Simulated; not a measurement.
The cell below belongs to a search over invented structures; it isn't taken from experiment.

Input and command of a plane-wave DFT calculation:

```yaml
crystal:
  lattice:
    - [4.37290523, 0.0, 0.0]
    - [0.0, 4.37290523, 0.0]
    - [0.0, 0.0, 9.1225833]
  atoms:
    - { symbol: Mo, position: [0.0, 0.5, 0.5], spin: 1.0 }
    - { symbol: Mo, position: [0.5, 0.0, 0.0], spin: 1.0 }
    - { symbol: Br, position: [0.0, 0.0, 0.86045389] }
    - { symbol: Br, position: [0.0, 0.0, 0.36045389] }
    - { symbol: Br, position: [0.0, 0.0, 0.13954611] }
    - { symbol: Br, position: [0.0, 0.0, 0.63954611] }
basis:
  ecutwfc: 420
kpoints:
  mp_grid: { grid: [4, 4, 2] }
hamiltonian:
  xc: pbe
scf:
  occupations: { method: gaussian, width: 0.2 }
  lower_state_search: "off"
output:
  forces: true
  stress: true
  eigenvalues: true
  populations: true
magnetization:
  spin_polarized: true
relax:
  adjacent_minimum: "off"
  f_tol: 0.08
  max_steps: 16
  cell: { stress_tol: 0.8 }
```

```bash
dft run input.yaml --threads 1 --pin off --max-ram 2560MiB --backend cpu --events-out ev --progress --plain --runs-dir out
```

Processor: Intel(R) Xeon(R) Processor @ 2.70GHz, 1 thread, on a host shared with other jobs.

How long does it run, and how much memory does it take?

About 3.5 min, peak memory 0.56 GiB. It solves 35 bands at 12 k points (after reduction by symmetry) with about 4105 plane waves (on the last cell), in 135 SCF iterations over 16 ionic steps.
